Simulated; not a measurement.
A plane-wave DFT run (scalar-relativistic PAW potentials unless the input names others): input and command.

```yaml
crystal:
  lattice:
    - [3.8342060355, 3.07e-07, 0.0]
    - [-1.9171032836, 3.3205196766, 0.0]
    - [0.0, 0.0, 24.73887208]
  atoms:
    - { symbol: Zn, position: [0.3333333333, 0.6666666667, 0.3732436843] }
    - { symbol: S, position: [0.6666666667, 0.3333333333, 0.3733318257] }
  periodic: [true, true, false]
basis:
  ecutwfc: "500 eV"
kpoints:
  mp_grid: { grid: [6, 6, 1] }
hamiltonian:
  xc: pbesol
  pseudopotentials: { kind: paw, source: dft }
scf:
  occupations: { method: gaussian, width: 0.02 }
output:
  forces: true
  eigenvalues: true
  stress: true
```

```bash
dft run input.yaml --threads 4 --pin off --max-ram 11264MiB --backend cpu --events-out ev --progress --plain --runs-dir out
```

Abridged log:
```
Warning: basis.ecutwfc = 500 eV is below the records' recommended 660 eV, and the density's cutoff is lower with it unless basis.ecutrho_ratio is high enough to keep the records' density cutoff: compare with a run at a higher cutoff
Basis set: ecut = 500 eV, 7885 PW (Γ), exchange–correlation on 64×64×432 points (8 copies of the dense FFT grid, shifted against one another)
Bands: 17, of which v1, the nominal top of the filled ones, is band 13 counted from 1 (12 counted from 0)
Symmetry: 6 space group operations
k-points: 7 of 36 (time reversal used)
SCF iter   1: F=—  HF=-8331.445887 eV  |F-HF|=—  |Δ(HF+E_count)|=         —  Δρ=2.01e-2  dr2=1.93e0  ethr=3.10e-3  ⟨swp⟩=12.9  Hψ=994  notcnv=0
SCF iter   2: F=—  HF=-8330.990899 eV  |F-HF|=—  |Δ(HF+E_count)|=   4.55e-1  Δρ=1.73e-2  dr2=4.83e-1  ethr=3.10e-3  ⟨swp⟩=5.0  Hψ=412  notcnv=0
SCF iter   3: F=—  HF=-8330.835035 eV  |F-HF|=—  |Δ(HF+E_count)|=   1.56e-1  Δρ=4.32e-3  dr2=4.10e-2  ethr=1.86e-3  ⟨swp⟩=3.7  Hψ=353  notcnv=0
SCF iter   4: F=—  HF=-8330.827868 eV  |F-HF|=—  |Δ(HF+E_count)|=   7.17e-3  Δρ=1.92e-3  dr2=6.62e-3  ethr=1.58e-4  ⟨swp⟩=2.6  Hψ=275  notcnv=0
SCF iter   5: F=—  HF=-8330.827361 eV  |F-HF|=—  |Δ(HF+E_count)|=   5.07e-4  Δρ=1.44e-4  dr2=2.83e-5  ethr=2.55e-5  ⟨swp⟩=4.0  Hψ=292  notcnv=0
SCF iter   6: F=—  HF=-8330.827269 eV  |F-HF|=—  |Δ(HF+E_count)|=   9.19e-5  Δρ=6.29e-5  dr2=7.23e-6  ethr=1.09e-7  ⟨swp⟩=3.1  Hψ=267  notcnv=0
SCF iter   7: F=—  HF=-8330.827270 eV  |F-HF|=—  |Δ(HF+E_count)|=   9.17e-7  Δρ=7.11e-6  dr2=9.30e-7  ethr=2.78e-8  ⟨swp⟩=2.6  Hψ=192  notcnv=0
SCF iter   8: F=-8330.827270 eV  HF=-8330.827270 eV  |F-HF|=2.01e-8  |Δ(HF+E_count)|=   2.16e-7  Δρ=3.77e-6  dr2=3.80e-8  ethr=3.85e-10  ⟨swp⟩=10.3  Hψ=861  notcnv=0
SCF 1 converged in 8 iterations: F = -8330.827270 eV  dr2 = 3.80e-8
SCF converged after 8 iterations
Free energy (F): -8330.827270 eV
Harris-Foulkes:  -8330.827270 eV  (|F-HF|=2.01e-8)
Internal energy: -8330.827270 eV  (E = F + TS)
E sigma→0 (E₀):  -8330.827270 eV
Fermi energy:    -4.717868 eV
--- Forces (eV/Å), atoms counted from 1 ---
  atom   1  Zn     0.00000000     0.00000000     0.00127261
  atom   2  S      0.00000000     0.00000000    -0.00131032
--- 2D stress c σ (N/m, compression-positive) ---
        0.043276       0.000000       0.000000
        0.000000       0.043276       0.000000
        0.000000       0.000000       0.000000
  P = ½ c Tr σ = 0.0433 N/m
  ° read free of the cell's end (the report's vacuum.weakly_bound_levels)
```

Apart from outputs, empty bands and the relaxation, which only the reference makes, the input differs from a reference run on usual settings in hamiltonian.pseudopotentials: not typed → {"kind": "paw", "source": "dft"}; basis.ecutwfc: 420 → "500 eV". The reference, at the same geometry, ended its own course with largest force 0.001 eV/Å, gap on the mesh 2.64 eV. This run converged in 8 SCF iterations with a total energy on another zero, largest force 0.001 eV/Å, gap on the mesh 2.65 eV. Its cutoff is looser than usual. The Hamiltonian differs as well, so the change in the result can't be put down to that alone.

It took 1.9 s on 4 threads of Arm Neoverse V1 (shared host), peak memory 0.57 GiB.